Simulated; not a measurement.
A relaxation computed with an electronic-structure code, from input to last step.

```yaml
crystal:
  lattice:
    - [5.6103205607, 0.0, 0.0]
    - [0.0, 6.8473529481, 0.0]
    - [0.0, 0.0, 4.2745780378]
  atoms:
    - { symbol: Mn, position: [0.0, 0.0, 0.0], spin: 4.98 }
    - { symbol: Mn, position: [0.5, 0.5, 0.5], spin: 4.98 }
    - { symbol: Br, position: [0.2004, 0.3787, 0.0] }
    - { symbol: Br, position: [0.7996, 0.6213, 0.0] }
    - { symbol: Br, position: [0.7004, 0.1213, 0.5] }
    - { symbol: Br, position: [0.2996, 0.8787, 0.5] }
basis:
  ecutwfc: 420
kpoints:
  mp_grid: { grid: [4, 4, 4] }
hamiltonian:
  xc: pbe
scf:
  occupations: { method: gaussian, width: 0.1 }
  lower_state_search: "off"
output:
  forces: true
  stress: true
  eigenvalues: true
  populations: true
magnetization:
  spin_polarized: true
relax:
  adjacent_minimum: "off"
  f_tol: 0.04
  max_steps: 70
  cell: { stress_tol: 0.4 }
```

```bash
dft run input.yaml --threads 1 --pin off --max-ram 2560MiB --backend cpu --events-out ev --progress --plain --runs-dir out
```

Theory: DFT PBE, scalar-relativistic, plane waves, PAW.

Of 7 frames 7 are shown, positions in Å and forces in eV/Å; the SCF threshold varies from step to step. Steps run on the plane waves of an earlier cell, with a Pulay correction in the pressure. The basis is chosen afresh for the last frame, the zero of the energies, and at times for earlier ones too; energy and pressure step there, also at an unchanged geometry.

```xyz
6
Lattice="5.6103 0.0000 0.0000 0.0000 6.8474 0.0000 0.0000 0.0000 4.2746" Properties=species:S:1:pos:R:3:forces:R:3 pbc="T T T" step=1 free_energy_over_end_meV_per_atom=307.75 pressure_GPa=-0.24
Mn    0.0000    0.0000    0.0000    0.0000    0.0000    0.0000
Mn    2.8052    3.4237    2.1373    0.0000    0.0000    0.0000
Br    1.1243    2.5931    0.0000    2.0958   -1.3879    0.0000
Br    4.4860    4.2543    0.0000   -2.0958    1.3879    0.0000
Br    3.9295    0.8306    2.1373    2.0958    1.3879    0.0000
Br    1.6809    6.0168    2.1373   -2.0958   -1.3879    0.0000
6
Lattice="5.6939 0.0000 0.0000 0.0000 6.8275 0.0000 0.0000 0.0000 4.1955" Properties=species:S:1:pos:R:3:forces:R:3 pbc="T T T" step=2 free_energy_over_end_meV_per_atom=88.07 pressure_GPa=-1.24
Mn    0.0000    0.0000    0.0000    0.0000    0.0000    0.0000
Mn    2.8469    3.4137    2.0978    0.0000    0.0000    0.0000
Br    1.3029    2.4752    0.0000    0.6563   -0.3711    0.0000
Br    4.3909    4.3523    0.0000   -0.6563    0.3711    0.0000
Br    4.1498    0.9386    2.0978    0.6563    0.3711    0.0000
Br    1.5440    5.8889    2.0978   -0.6563   -0.3711    0.0000
6
Lattice="5.8347 0.0000 0.0000 0.0000 6.6686 0.0000 0.0000 0.0000 3.9931" Properties=species:S:1:pos:R:3:forces:R:3 pbc="T T T" step=3 free_energy_over_end_meV_per_atom=28.90 pressure_GPa=0.95
Mn    0.0000    0.0000    0.0000    0.0000    0.0000    0.0000
Mn    2.9173    3.3343    1.9965    0.0000    0.0000    0.0000
Br    1.4094    2.3837    0.0000    0.2491   -0.1634    0.0000
Br    4.4252    4.2849    0.0000   -0.2491    0.1634    0.0000
Br    4.3268    0.9506    1.9965    0.2491    0.1634    0.0000
Br    1.5079    5.7180    1.9965   -0.2491   -0.1634    0.0000
6
Lattice="6.1120 0.0000 0.0000 0.0000 6.6898 0.0000 0.0000 0.0000 3.8919" Properties=species:S:1:pos:R:3:forces:R:3 pbc="T T T" step=4 free_energy_over_end_meV_per_atom=7.53 pressure_GPa=0.62
Mn    0.0000    0.0000    0.0000    0.0000    0.0000    0.0000
Mn    3.0560    3.3449    1.9459    0.0000    0.0000    0.0000
Br    1.5430    2.3792    0.0000    0.0724   -0.0924    0.0000
Br    4.5690    4.3106    0.0000   -0.0724    0.0924    0.0000
Br    4.5990    0.9657    1.9459    0.0724    0.0924    0.0000
Br    1.5130    5.7241    1.9459   -0.0724   -0.0924    0.0000
6
Lattice="6.2214 0.0000 0.0000 0.0000 6.6534 0.0000 0.0000 0.0000 3.9028" Properties=species:S:1:pos:R:3:forces:R:3 pbc="T T T" step=5 free_energy_over_end_meV_per_atom=2.58 pressure_GPa=0.27
Mn    0.0000    0.0000    0.0000    0.0000    0.0000    0.0000
Mn    3.1107    3.3267    1.9514    0.0000    0.0000    0.0000
Br    1.6676    2.2141    0.0000    0.0910    0.0974    0.0000
Br    4.5538    4.4393    0.0000   -0.0910   -0.0974    0.0000
Br    4.7783    1.1126    1.9514    0.0910   -0.0974    0.0000
Br    1.4431    5.5408    1.9514   -0.0910    0.0974    0.0000
6
Lattice="6.2738 0.0000 0.0000 0.0000 6.6571 0.0000 0.0000 0.0000 3.9286" Properties=species:S:1:pos:R:3:forces:R:3 pbc="T T T" step=6 free_energy_over_end_meV_per_atom=0.35 pressure_GPa=0.15
Mn    0.0000    0.0000    0.0000    0.0000    0.0000    0.0000
Mn    3.1369    3.3286    1.9643    0.0000    0.0000    0.0000
Br    1.7243    2.2398    0.0000   -0.0172   -0.0119    0.0000
Br    4.5495    4.4174    0.0000    0.0172    0.0119    0.0000
Br    4.8612    1.0888    1.9643   -0.0172    0.0119    0.0000
Br    1.4126    5.5683    1.9643    0.0172   -0.0119    0.0000
6
Lattice="6.2738 0.0000 0.0000 0.0000 6.6571 0.0000 0.0000 0.0000 3.9286" Properties=species:S:1:pos:R:3:forces:R:3 pbc="T T T" step=7 free_energy_over_end_meV_per_atom=0.00 pressure_GPa=0.19
Mn    0.0000    0.0000    0.0000    0.0000    0.0000    0.0000
Mn    3.1369    3.3286    1.9643    0.0000    0.0000    0.0000
Br    1.7243    2.2398    0.0000   -0.0172   -0.0119    0.0000
Br    4.5495    4.4174    0.0000    0.0172    0.0119    0.0000
Br    4.8612    1.0888    1.9643   -0.0172    0.0119    0.0000
Br    1.4126    5.5683    1.9643    0.0172   -0.0119    0.0000
```

The start puts this composition into another compound's structure type, which needn't suit it. At the end the space group is Pnnm (tolerance 0.05 Å).

The run took 3.2 min on 1 thread of Intel(R) Xeon(R) Platinum 8259CL CPU @ 2.50GHz (Skylake/Cascade Lake), on a shared host, peak memory 0.63 GiB.

The k mesh is coarse. Moments started parallel, and an antiferromagnetic order may lie lower.